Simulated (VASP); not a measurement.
# KI6 (Pm-3m) in VASP: single point with PBE

Aim: the single point of KI6 with PBE.

Program: VASP 6.6.1. These are calculated values, not measurements. Logs are shortened: lines on timing, memory, paths and dates and some standing lists are left out, and cuts for length are marked.

### 1 The cell of the first run

It takes space group Pm-3m (No. 221, cubic). Conventional cell: a = 8.399 Å, b = 8.399 Å, c = 8.399 Å, α = 90.00°, β = 90.00°, γ = 90.00°. Around I (site symmetry 4mm) lie 1 I at 2.84 Å.

The cell was built by a generator and needn't be a form met in nature.

### 2 Single point, PBE (species swapped into the CeB6 type (Pm-3m, No. 221))

Contents of INCAR:

```
  PREC = Accurate
  ENCUT = 520
  EDIFF = 1E-6
  ISMEAR = 0
  SIGMA = 0.1
  LREAL = False
  LASPH = True
  NELM = 100
  ALGO = Fast
  ISIF = 2
  LWAVE = False
  LCHARG = False
  GGA = PE
  NBANDS = 34
```

Contents of KPOINTS:

```
regular mesh
0
Gamma
  6 6 6
```

Contents of POSCAR:

```
KI6
1.0
    8.3994657316      0.0000000000      0.0000000000
    0.0000000000      8.3994657316      0.0000000000
    0.0000000000      0.0000000000      8.3994657316
K I
1 6
Direct
    0.5000000000      0.5000000000      0.5000000000
    0.0000000000      0.0000000000      0.3311489865
    0.0000000000      0.0000000000      0.6688510135
    0.3311489865      0.0000000000      0.0000000000
    0.6688510135      0.0000000000      0.0000000000
    0.0000000000      0.3311489865      0.0000000000
    0.0000000000      0.6688510135      0.0000000000
```

Potentials or basis: VASP PAW PBE potentials, release 64 (K_sv, I).

On the command line:

```console
$ cat potpaw_PBE.64/K_sv/POTCAR potpaw_PBE.64/I/POTCAR > POTCAR
$ mpirun -np 1 vasp_std > vasp.out
```

OUTCAR:

```text
PREC = Accurate
   ENCUT = 520
   EDIFF = 1E-6
   ISMEAR = 0
   LREAL = False
   LASPH = True
   NELM = 100
   ISIF = 2
   GGA = PE

 ion  position               nearest neighbor table
   1  0.500  0.500  0.500-
   2  0.000  0.000  0.331-   3 2.84
   3  0.000  0.000  0.669-   2 2.84
   4  0.331  0.000  0.000-   5 2.84
   5  0.669  0.000  0.000-   4 2.84
   6  0.000  0.331  0.000-   7 2.84
   7  0.000  0.669  0.000-   6 2.84

  LATTYP: Found a simple cubic cell.
 ALAT       =     8.3994657316

  Lattice vectors:

 A1 = (   8.3994657316,   0.0000000000,   0.0000000000)
 A2 = (   0.0000000000,   8.3994657316,   0.0000000000)
 A3 = (   0.0000000000,   0.0000000000,   8.3994657316)

Analysis of symmetry for initial positions (statically):
=====================================================================
 Subroutine PRICEL returns:
 Original cell was already a primitive cell.

 Routine SETGRP: Setting up the symmetry group for a
 simple cubic supercell.

 Subroutine GETGRP returns: Found 48 space group operations
 (whereof 48 operations were pure point group operations)
 out of a pool of 48 trial point group operations.

The static configuration has the point symmetry O_h .

Analysis of symmetry for dynamics (positions and initial velocities):
=====================================================================
 Subroutine PRICEL returns:
 Original cell was already a primitive cell.

 Routine SETGRP: Setting up the symmetry group for a
 simple cubic supercell.

 Subroutine GETGRP returns: Found 48 space group operations
 (whereof 48 operations were pure point group operations)
 out of a pool of 48 trial point group operations.

The dynamic configuration has the point symmetry O_h .

 Subroutine INISYM returns: Found 48 space group operations
 (whereof 48 operations are pure point group operations),
 and found     1 'primitive' translations

----------------------------------------------------------------------------------------

                                     Primitive cell

  volume of cell :     592.5909

  direct lattice vectors                    reciprocal lattice vectors
     8.399465732  0.000000000  0.000000000     0.119055191  0.000000000  0.000000000
     0.000000000  8.399465732  0.000000000     0.000000000  0.119055191  0.000000000
     0.000000000  0.000000000  8.399465732     0.000000000  0.000000000  0.119055191

  length of vectors
     8.399465732  8.399465732  8.399465732     0.119055191  0.119055191  0.119055191

  position of ions in fractional coordinates (direct lattice)
     0.500000000  0.500000000  0.500000000
     0.000000000  0.000000000  0.331148986
     0.000000000  0.000000000  0.668851014
     0.331148986  0.000000000  0.000000000
     0.668851014  0.000000000  0.000000000
     0.000000000  0.331148986  0.000000000
     0.000000000  0.668851014  0.000000000

  ion indices of the primitive-cell ions
   primitive index   ion index
                 1           1
                 2           2
                 3           3
                 4           4
                 5           5
                 6           6
                 7           7

----------------------------------------------------------------------------------------

 KPOINTS: regular mesh

Automatic generation of k-mesh.
 Grid dimensions read from file:
 generate k-points for:    6    6    6

 Generating k-lattice:

  Cartesian coordinates                     Fractional coordinates (reciprocal lattice)
     0.019842532  0.000000000  0.000000000     0.166666667  0.000000000  0.000000000
     0.000000000  0.019842532  0.000000000     0.000000000  0.166666667  0.000000000
     0.000000000  0.000000000  0.019842532     0.000000000  0.000000000  0.166666667

  Length of vectors
     0.019842532  0.019842532  0.019842532

  Shift w.r.t. Gamma in fractional coordinates (k-lattice)
     0.000000000  0.000000000  0.000000000

 Subroutine IBZKPT returns following result:
 ===========================================

 Found     20 irreducible k-points:

 Following reciprocal coordinates:
            Coordinates               Weight
  0.000000  0.000000  0.000000      1.000000
  0.166667  0.000000  0.000000      6.000000
  0.333333  0.000000  0.000000      6.000000
  0.500000  0.000000  0.000000      3.000000
  0.166667  0.166667  0.000000     12.000000
  0.333333  0.166667  0.000000     24.000000
[... 12 lines left out ...]
  0.500000  0.500000  0.333333      6.000000
  0.500000  0.500000  0.500000      1.000000
   k-points           NKPTS =     20   k-points in BZ     NKDIM =     20   number of bands    NBANDS=     34
   number of dos      NEDOS =    301   number of ions     NIONS =      7
   total plane-waves  NPLWV = 262144
   dimension x,y,z NGX =    64 NGY =   64 NGZ =   64
   dimension x,y,z NGXF=   128 NGYF=  128 NGZF=  128
   ions per type =               1   6
   NGX,Y,Z   is equivalent  to a cutoff of  12.67, 12.67, 12.67 a.u.
   NGXF,Y,Z  is equivalent  to a cutoff of  25.33, 25.33, 25.33 a.u.
 SYSTEM =  unknown system
   PREC   = accura    normal or accurate (medium, high low for compatibility)
   ISTART =      0    job   : 0-new  1-cont  2-samecut
   ICHARG =      2    charge: 1-file 2-atom 10-const
   ISPIN  =      1    spin polarized calculation?
   LNONCOLLINEAR =      F non collinear calculations
   LSORBIT =      F    spin-orbit coupling
   LASPH  =      T    aspherical Exc in radial PAW
   ENCUT  =  520.0 eV  38.22 Ry    6.18 a.u.  15.62 15.62 15.62*2*pi/ulx,y,z
   NELM   =    100;   NELMIN=  2; NELMDL= -5     # of ELM steps
   EDIFF  = 0.1E-05   stopping-criterion for ELM
   LREAL  =      F    real-space projection
   EDIFFG = 0.1E-04   stopping-criterion for IOM
   NSW    =      0    number of steps for IOM
   IBRION =     -1    ionic relax: 0-MD 1-quasi-New 2-CG
   NFREE  =      0    steps in history (QN), initial steepest desc. (CG)
   ISIF   =      2    stress and relaxation
   ISYM   =      2    0-nonsym 1-usesym 2-fastsym
   POTIM  = 0.5000    time-step for ionic-motion
   TEBEG  =    0.0;   TEEND  =   0.0 temperature during run
   PSTRESS=    0.0 pullay stress
   NELECT =      51.0000    total number of electrons
   NUPDOWN=      -1.0000    fix difference up-down
   EMIN   =  10.00;   EMAX   =-10.00  energy-range for DOS
   EFERMI =   0.00;   METHOD = LEGACY
   ISMEAR =     0;   SIGMA  =   0.10  broadening in eV -4-tet -1-fermi 0-gaus
   EFERMI_NEDOS =   21; number of points for ismear=-14 and -15
   IALGO  =     68    algorithm
   IMIX   =      4    mixing-type and parameters
     AMIX     =   0.40;   BMIX     =  1.00
     AMIX_MAG =   1.60;   BMIX_MAG =  1.00
  volume/ion in A,a.u.               =      84.66       571.29
  Fermi-wavevector in a.u.,A,eV,Ry     =   0.722792  1.365878  7.108065  0.522428
  Thomas-Fermi vector in A             =   1.812844
   LORBIT       =      0    0 simple, 1 ext, 2 COOP (PROOUT), +10 PAW based schemes
   GGA     = PE    functional components
   LHFCALC =     F    Hartree Fock is set to
   AEXX    =    0.0000 exact exchange contribution
   IVDW    =     0    specifies the selected vdW correction
   LEPSILON=     F    determine dielectric tensor
   LRPA    =     F    only Hartree local field effects (RPA)
 non-spin polarized calculation
 RMM-DIIS sequential band-by-band and
 Gauss-broadening in eV      SIGMA  =   0.10
  energy-cutoff  :      520.00
  volume of cell :      592.59
 maximum number of plane-waves:     15986
 NGX is ok and might be reduce to    64
   NGX = 31   NGY = 31   NGZ = 31

 number of electron      50.9999992 magnetization

 Free energy of the ion-electron system (eV)
  ---------------------------------------------------
  ext. energy  EPLUGINS =         0.00000000
  ---------------------------------------------------
  free energy    TOTEN  =       -10.87300150 eV

  energy without entropy =      -10.86107824  energy(sigma->0) =      -10.86703987

 E-fermi :  -0.6075     XC(G=0):  -4.9944

 val. band max:       -0.6859532031   @ k =   0.5000   0.3333   0.0000
 cond. band min:      -0.5916921420   @ k =   0.5000   0.1667   0.1667
 fundamental gap:      0.0942610610
 Fermi energy:        -0.6075386075

 k-point     1 :       0.0000    0.0000    0.0000
  band No.  band energies     occupation
      1     -33.6561      2.00000
      2     -17.0879      2.00000
      3     -17.0879      2.00000
      4     -17.0879      2.00000
      5     -13.7779      2.00000
      6     -13.4640      2.00000
[... 26 lines left out ...]
     33       3.6962      0.00000
     34       3.6991      0.00000

 k-point     2 :       0.1667    0.0000    0.0000
  band No.  band energies     occupation
      1     -33.6561      2.00000
      2     -17.0879      2.00000
      3     -17.0879      2.00000
      4     -17.0879      2.00000
      5     -13.7627      2.00000
      6     -13.4840      2.00000
[... 26 lines left out ...]
     33       3.6551      0.00000
     34       3.6565      0.00000

 k-point     3 :       0.3333    0.0000    0.0000
  band No.  band energies     occupation
      1     -33.6561      2.00000
      2     -17.0879      2.00000
      3     -17.0879      2.00000
      4     -17.0879      2.00000
      5     -13.7235      2.00000
      6     -13.5327      2.00000
[... 26 lines left out ...]
     33       3.5955      0.00000
     34       3.6261      0.00000

 k-point     4 :       0.5000    0.0000    0.0000
  band No.  band energies     occupation
      1     -33.6561      2.00000
      2     -17.0879      2.00000
      3     -17.0879      2.00000
      4     -17.0879      2.00000
      5     -13.6938      2.00000
      6     -13.5670      2.00000
[... 26 lines left out ...]
     33       3.5699      0.00000
     34       3.6530      0.00000

 k-point     5 :       0.1667    0.1667    0.0000
  band No.  band energies     occupation
      1     -33.6561      2.00000
      2     -17.0879      2.00000
      3     -17.0879      2.00000
      4     -17.0879      2.00000
      5     -13.7477      2.00000
      6     -13.4918      2.00000
[... 473 lines left out ...]
 k-point    18 :       0.5000    0.3333    0.3333
  band No.  band energies     occupation
      1     -33.6561      2.00000
      2     -17.0879      2.00000
      3     -17.0879      2.00000
      4     -17.0879      2.00000
      5     -13.6024      2.00000
      6     -13.5669      2.00000
[... 26 lines left out ...]
     33       3.6060      0.00000
     34       3.6467      0.00000

 k-point    19 :       0.5000    0.5000    0.3333
  band No.  band energies     occupation
      1     -33.6561      2.00000
      2     -17.0879      2.00000
      3     -17.0879      2.00000
      4     -17.0879      2.00000
      5     -13.5737      2.00000
      6     -13.5669      2.00000
[... 26 lines left out ...]
     33       3.4741      0.00000
     34       3.6290      0.00000

 k-point    20 :       0.5000    0.5000    0.5000
  band No.  band energies     occupation
      1     -33.6561      2.00000
      2     -17.0879      2.00000
      3     -17.0879      2.00000
      4     -17.0879      2.00000
      5     -13.5669      2.00000
      6     -13.5669      2.00000
[... 26 lines left out ...]
     33       3.5285      0.00000
     34       3.5418      0.00000

------------------------ aborting loop because EDIFF is reached ----------------------------------------

  FORCE on cell =-STRESS in cart. coord.  units (eV):
  Direction    XX          YY          ZZ          XY          YZ          ZX
  --------------------------------------------------------------------------------------
  -------------------------------------------------------------------------------------
  Total       -0.0124699     -0.0124699     -0.0124699      0.0000000      0.0000000      0.0000000
  in kB       -0.0337146     -0.0337146     -0.0337146      0.0000000      0.0000000      0.0000000
  external PRESSURE =      -0.0337146 kB  Pullay stress =       0.0000000 kB

 VOLUME and BASIS-vectors are now :
 -----------------------------------------------------------------------------
  energy-cutoff  :      520.00
  volume of cell :      592.59
      direct lattice vectors                 reciprocal lattice vectors
     8.399465732  0.000000000  0.000000000     0.119055191  0.000000000  0.000000000
     0.000000000  8.399465732  0.000000000     0.000000000  0.119055191  0.000000000
     0.000000000  0.000000000  8.399465732     0.000000000  0.000000000  0.119055191

 POSITION                                       TOTAL-FORCE (eV/Angst)
 -----------------------------------------------------------------------------------
      4.19973      4.19973      4.19973         0.000000     -0.000000      0.000000
      0.00000      0.00000      2.78147         0.000000     -0.000000      0.011498
      0.00000      0.00000      5.61799         0.000000     -0.000000     -0.011498
      2.78147      0.00000      0.00000         0.011498     -0.000000      0.000000
      5.61799      0.00000      0.00000        -0.011498     -0.000000      0.000000
      0.00000      2.78147      0.00000         0.000000      0.011498     -0.000000
      0.00000      5.61799      0.00000         0.000000     -0.011498      0.000000
 -----------------------------------------------------------------------------------
    total drift:                                0.000000     -0.000000      0.000000

  FREE ENERGIE OF THE ION-ELECTRON SYSTEM (eV)
  ---------------------------------------------------
  free  energy   TOTEN  =       -10.8730015021 eV

  energy  without entropy=      -10.8610782356  energy(sigma->0) =      -10.86703987
```

It took 5.2 min on 1 thread of AMD EPYC 9R45 (Zen 5), shared host; peak memory 0.73 GiB.

Results:

| Item | Value |
| --- | --- |
| Free energy | -10.8730 eV |
| Pressure | 0.0 GPa |
| Largest force | 0.011 eV/Å |
| Band gap on the k mesh | none (metal or under the smearing width) |

Forces in eV/Å, atoms in the order of the input:
```
K    0.000  0.000  0.000
I    0.000  0.000  0.011
I    0.000  0.000 -0.011
I    0.011  0.000  0.000
I   -0.011  0.000  0.000
I    0.000  0.011  0.000
I    0.000 -0.011  0.000
```

Caveat: an odd number of electrons without spin polarisation forces a metal; a magnetic or distorted state may lie lower. The run has no spin-orbit coupling, so splittings on I are missing.
